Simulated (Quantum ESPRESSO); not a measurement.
# AlN (F-43m): zone-centre phonons

Which modes does AlN (F-43m) have at the zone centre?

Program: Quantum ESPRESSO 7.5. Level of theory: DFT LDA, scalar-relativistic, plane waves, GBRV ultrasoft pseudopotentials. Results are calculated unless marked as measured.

**1. Set-up**

The structure is cubic, space group F-43m (No. 216). The conventional cell has a = 4.368 Å, b = 4.368 Å, c = 4.368 Å, α = 90.00°, β = 90.00°, γ = 90.00°. Al has 4 N at 1.89 Å nearest. N has 4 Al at 1.89 Å nearest. Farther neighbours and most contacts between anions are not listed.

Structure file:

```cif
data_structure
_symmetry_space_group_name_H-M 'P 1'
_symmetry_Int_Tables_number 1
_cell_length_a 3.0886
_cell_length_b 3.0886
_cell_length_c 3.0886
_cell_angle_alpha 60.000
_cell_angle_beta 60.000
_cell_angle_gamma 60.000
_cell_volume 20.83
loop_
_atom_site_label
_atom_site_type_symbol
_atom_site_fract_x
_atom_site_fract_y
_atom_site_fract_z
_atom_site_occupancy
Al1 Al 0.00000 0.00000 0.00000 1
N2 N 0.75000 0.75000 0.75000 1
```

**2. A first look**

Before anything dear is run, a loose run with smearing shows whether this is a metal and how far the cell is from rest.

Input file probe.in:

```
&CONTROL
  calculation = 'scf'
  prefix      = 'x'
  outdir      = './tmp'
  pseudo_dir  = './pseudo'
  tprnfor     = .true.
  tstress     = .true.
  verbosity   = 'high'
/
&SYSTEM
  ibrav       = 2
  celldm(1)   = 8.25429937
  nat         = 2
  ntyp        = 2
  ecutwfc     = 55.0
  ecutrho     = 440.0
  occupations = 'smearing'
  smearing    = 'gaussian'
  degauss     = 0.01
/
&ELECTRONS
  conv_thr         = 1.0d-07
  mixing_beta      = 0.7
  electron_maxstep = 100
/
ATOMIC_SPECIES
 Al     26.9815  Al.upf
 N      14.0070  N.upf
ATOMIC_POSITIONS crystal
 Al     0.000000000   0.000000000   0.000000000
 N      0.750000000   0.750000000   0.750000000
K_POINTS automatic
 8 8 8 0 0 0
```

The run is started by

```
OMP_NUM_THREADS=1 mpirun -n 4 pw.x -nk 4 -in probe.in > probe.out
```

Output:

```text
[banners, grids, parts of the stress and lines that vanish by symmetry left out]
Program PWSCF v.7.5
     bravais-lattice index     =            2
     lattice parameter (alat)  =       8.2543  a.u.
[...]
kinetic-energy cutoff     =      55.0000  Ry
     charge density cutoff     =     440.0000  Ry
     scf convergence threshold =      1.0E-07
[...]
Exchange-correlation= SLA  PZ   NOGX NOGC
                           (   1   1   0   0   0   0   0)
[...]
24 Sym. Ops. (no inversion) found
[...]
(     0          1          0      )
                  (     0          0          1      )
[...]
(  0.0000000  1.0000000  0.0000000 )
                  (  0.0000000  0.0000000  1.0000000 )
[...]
(     1          0         -1      )
                  (     0          0         -1      )
[...]
(  0.0000000  1.0000000  0.0000000 )
[...]
(    -1          0          1      )
                  (    -1          0          0      )
[...]
(  0.0000000  0.0000000  1.0000000 )
                  (  0.0000000 -1.0000000  0.0000000 )
[...]
number of k points=    29  Gaussian smearing, width (Ry)=  0.0100
[...]
End of self-consistent calculation
[...]
the Fermi energy is     8.9833 ev
!    total energy              =     -27.02022252 Ry
[...]
convergence has been achieved in   7 iterations
[...]
atom    1 type  1   force =     0.00000000    0.00000000    0.00000000
     atom    2 type  2   force =     0.00000000    0.00000000   -0.00000000
[...]
Total force =     0.000000     Total SCF correction =     0.000000
[...]
total   stress  (Ry/bohr**3)                   (kbar)     P=      -28.22
[...]
XML data file, charge density, pseudopotentials, collected wavefunctions

   JOB DONE.
```

Wall time 2.3 s (4 MPI ranks of Intel Xeon at 2.60GHz (Ice Lake), shared host).

This step gave:

* volume per atom: 10.42 Å³
* pressure: -2.822 GPa
* gap on the k-mesh: 3.220 eV

A gap of 3.2 eV opens on this mesh, so the crystal is taken as an insulator; the start stands at -2.8 GPa.

**3. Relaxation**

The relaxation runs at a cutoff a fifth above that of the response, since stress converges more slowly with the basis than frequencies do. Forces and stress are brought to rest with tight thresholds.

Input file relax.in:

```
&CONTROL
  calculation   = 'vc-relax'
  prefix        = 'x'
  outdir        = './tmp'
  pseudo_dir    = './pseudo'
  tprnfor       = .true.
  tstress       = .true.
  forc_conv_thr = 2.0d-05
  etot_conv_thr = 1.0d-07
  nstep         = 40
/
&SYSTEM
  ibrav       = 2
  celldm(1)   = 8.25429937
  nat         = 2
  ntyp        = 2
  ecutwfc     = 66
  ecutrho     = 528.0
  occupations = 'fixed'
  nbnd        = 6
/
&ELECTRONS
  conv_thr         = 1.0d-11
  mixing_beta      = 0.7
  electron_maxstep = 100
/
&IONS
/
&CELL
  press_conv_thr = 0.2
/
ATOMIC_SPECIES
 Al     26.9815  Al.upf
 N      14.0070  N.upf
ATOMIC_POSITIONS crystal
 Al     0.000000000   0.000000000   0.000000000
 N      0.750000000   0.750000000   0.750000000
K_POINTS automatic
 8 8 8 0 0 0
```

The run is started by

```
OMP_NUM_THREADS=1 mpirun -n 4 pw.x -nk 4 -in relax.in > relax.out
```

Output:

```text
[banners, grids, parts of the stress and lines that vanish by symmetry left out]
[banner, memory and clock lines left out]
Program PWSCF v.7.5

[...]
kinetic-energy cutoff     =      66.0000  Ry
     charge density cutoff     =     528.0000  Ry
     scf convergence threshold =      1.0E-11
[...]
energy convergence thresh.=      1.0E-07
     force convergence thresh. =      2.0E-05
     press convergence thresh. =      2.0E-01
     Exchange-correlation= SLA  PZ   NOGX NOGC
                           (   1   1   0   0   0   0   0)
[...]
24 Sym. Ops. (no inversion) found
[...]
number of k points=    29
[...]
End of self-consistent calculation
[...]
highest occupied, lowest unoccupied level (ev):     6.6693    9.8892
!    total energy              =     -27.02042015 Ry
[...]
convergence has been achieved in  15 iterations
[...]
atom    1 type  1   force =     0.00000000    0.00000000    0.00000000
     atom    2 type  2   force =     0.00000000    0.00000000    0.00000000
     Total force =     0.000000     Total SCF correction =     0.000000
[...]
total   stress  (Ry/bohr**3)                   (kbar)     P=      -27.51
[...]
number of bfgs steps    =   0
[...]
CELL_PARAMETERS (alat=  8.25429937)
[...]
ATOMIC_POSITIONS (crystal)
Al               0.0000000000        0.0000000000        0.0000000000
N                0.7500000000        0.7500000000        0.7500000000
[...]
New effective cutoffs (rho, wfc):  531.07   66.60
[...]
End of self-consistent calculation
[...]
highest occupied, lowest unoccupied level (ev):     6.8169   10.0427
!    total energy              =     -27.02059471 Ry
[...]
convergence has been achieved in   7 iterations
[...]
atom    1 type  1   force =     0.00000000    0.00000000    0.00000000
     atom    2 type  2   force =     0.00000000    0.00000000   -0.00000000
     Total force =     0.000000     Total SCF correction =     0.000000
[...]
total   stress  (Ry/bohr**3)                   (kbar)     P=        1.45
[...]
number of bfgs steps    =   1
[...]
CELL_PARAMETERS (alat=  8.25429937)
[...]
ATOMIC_POSITIONS (crystal)
Al               0.0000000000        0.0000000000        0.0000000000
N                0.7500000000        0.7500000000        0.7500000000
[...]
New effective cutoffs (rho, wfc):  530.83   66.57
[...]
End of self-consistent calculation
[...]
highest occupied, lowest unoccupied level (ev):     6.8095   10.0350
!    total energy              =     -27.02059517 Ry
[...]
convergence has been achieved in   7 iterations
[...]
atom    1 type  1   force =    -0.00000000    0.00000000    0.00000000
     atom    2 type  2   force =     0.00000000    0.00000000    0.00000000
     Total force =     0.000000     Total SCF correction =     0.000000
[...]
total   stress  (Ry/bohr**3)                   (kbar)     P=       -0.03
[...]
number of bfgs steps    =   2
[...]
small trust_radius: resetting bfgs history
[...]
CELL_PARAMETERS (alat=  8.25429937)
[...]
ATOMIC_POSITIONS (crystal)
Al              -0.0000000000        0.0000000000        0.0000000000
N                0.7500000000        0.7500000000        0.7500000000
[...]
New effective cutoffs (rho, wfc):  530.83   66.57
[...]
End of self-consistent calculation
[...]
highest occupied, lowest unoccupied level (ev):     6.8097   10.0352
!    total energy              =     -27.02059517 Ry
[...]
convergence has been achieved in   4 iterations
[...]
atom    1 type  1   force =     0.00000000    0.00000000   -0.00000000
     atom    2 type  2   force =    -0.00000000   -0.00000000    0.00000000
     Total force =     0.000000     Total SCF correction =     0.000000
[...]
total   stress  (Ry/bohr**3)                   (kbar)     P=        0.00
[...]
bfgs converged in   4 scf cycles and   3 bfgs steps
[...]
End of BFGS Geometry Optimization
     Final enthalpy           =     -27.0205951740 Ry
     File ./tmp/x.bfgs deleted, as requested
[...]
CELL_PARAMETERS (alat=  8.25429937)
[...]
ATOMIC_POSITIONS (crystal)
Al              -0.0000000000        0.0000000000        0.0000000000
N                0.7500000000        0.7500000000        0.7500000000
[...]
Final scf calculation at the relaxed structure.
[...]
kinetic-energy cutoff     =      66.0000  Ry
     charge density cutoff     =     528.0000  Ry
     scf convergence threshold =      1.0E-13
[...]
press convergence thresh. =      2.0E-01
     Exchange-correlation= SLA  PZ   NOGX NOGC
                           (   1   1   0   0   0   0   0)
[...]
24 Sym. Ops. (no inversion) found
[...]
number of k points=    29
[...]
c_bands:  1 eigenvalues not converged
[...]
End of self-consistent calculation
[...]
highest occupied, lowest unoccupied level (ev):     6.8097   10.0352
!    total energy              =     -27.02059344 Ry
[...]
convergence has been achieved in  24 iterations
[...]
atom    1 type  1   force =     0.00000000    0.00000000    0.00000000
     atom    2 type  2   force =    -0.00000000   -0.00000000   -0.00000000
     Total force =     0.000000     Total SCF correction =     0.000000
[...]
total   stress  (Ry/bohr**3)                   (kbar)     P=       -0.04
[...]
XML data file, charge density, pseudopotentials, collected wavefunctions
```

Run time: 7.7 s. Hardware: 4 MPI ranks.

Relaxation path:

| step | energy less that of the first step (eV) | largest force (eV/Å) | pressure (GPa) | volume (Å³) |
| --- | --- | --- | --- | --- |
| 1 | 0.0000 | 0.0000 | -2.75 | 20.83 |
| 2 | -0.0024 | 0.0000 | 0.14 | 20.54 |
| 3 | -0.0024 | 0.0000 | 0.00 | 20.56 |
| 4 | -0.0024 | 0.0000 | 0.00 | 20.56 |
| 5 | -0.0024 | 0.0000 | 0.00 | 20.56 |

```csv
"conventional cell, symmetrised",before,after,change
a (Å),4.368,4.349,-0.4 %
b (Å),4.368,4.349,-0.4 %
c (Å),4.368,4.349,-0.4 %
volume (Å³/atom),10.42,10.28,-1.3 %
```

The relaxed structure:

```xyz
2
Lattice="-2.1743 0.0000 2.1743 0.0000 2.1743 2.1743 -2.1743 2.1743 0.0000" Properties=species:S:1:pos:R:3 pbc="T T T"
Al    0.0000    0.0000    0.0000
N    -3.2614    3.2614    3.2614
```

The last row of the table of steps is pw.x's closing run on a basis chosen anew for the final cell, so its energy can jump.

Read from the output:

```
volume per atom   : 10.28 Å³
pressure          : -0.004 GPa
gap on the k-mesh : 3.225 eV
```

The volume changes by -1.3 % from the cell with which this run began.

**4. Self-consistent run for the response**

The response is built on this ground state, so it is converged far tighter than an energy would need. With a gap, occupations are fixed, which also allows the response to an electric field.

Input file scf.in:

```
&CONTROL
  calculation = 'scf'
  prefix      = 'x'
  outdir      = './tmp'
  pseudo_dir  = './pseudo'
  tprnfor     = .true.
  tstress     = .true.
/
&SYSTEM
  ibrav       = 2
  celldm(1)   = 8.21758608
  nat         = 2
  ntyp        = 2
  ecutwfc     = 55.0
  ecutrho     = 440.0
  occupations = 'fixed'
  nbnd        = 6
/
&ELECTRONS
  conv_thr         = 1.0d-12
  mixing_beta      = 0.7
  electron_maxstep = 100
/
ATOMIC_SPECIES
 Al     26.9815  Al.upf
 N      14.0070  N.upf
ATOMIC_POSITIONS crystal
 Al     0.000000000   0.000000000   0.000000000
 N      0.750000000   0.750000000   0.750000000
K_POINTS automatic
 8 8 8 0 0 0
```

The run is started by

```
OMP_NUM_THREADS=1 mpirun -n 4 pw.x -nk 4 -in scf.in > scf.out
```

Output:

```text
[banners, grids, parts of the stress and lines that vanish by symmetry left out]
[banner, memory and clock lines left out]
Program PWSCF v.7.5

[...]
kinetic-energy cutoff     =      55.0000  Ry
     charge density cutoff     =     440.0000  Ry
     scf convergence threshold =      1.0E-12
[...]
Exchange-correlation= SLA  PZ   NOGX NOGC
                           (   1   1   0   0   0   0   0)
[...]
24 Sym. Ops. (no inversion) found
[...]
number of k points=    29
[...]
End of self-consistent calculation
[...]
highest occupied, lowest unoccupied level (ev):     6.8099   10.0352
!    total energy              =     -27.02039643 Ry
[...]
convergence has been achieved in  16 iterations
[...]
atom    1 type  1   force =     0.00000000    0.00000000    0.00000000
     atom    2 type  2   force =     0.00000000    0.00000000    0.00000000
     Total force =     0.000000     Total SCF correction =     0.000000
[...]
total   stress  (Ry/bohr**3)                   (kbar)     P=       -1.22
[...]
XML data file, charge density, pseudopotentials, collected wavefunctions
```

Run time: 3 s. Hardware: 4 MPI ranks; 11 s of CPU time.

This step gave:

```
pressure : -0.122 GPa
```

The cell stands at -0.12 GPa, close enough for phonons.

[end of part 1 of 4]

[Host names and launcher messages were left out of these logs when they were recorded.]

[Logs are printed without paths, hosts, clocks, repeated set-up lines and the standing remarks that a program may print on its own settings, such as how far it seeks lower states.]

[Hosts, paths, dates, database ids (printed as entryN), source tags and the programs' standing remarks are cut or masked in the printed files.]
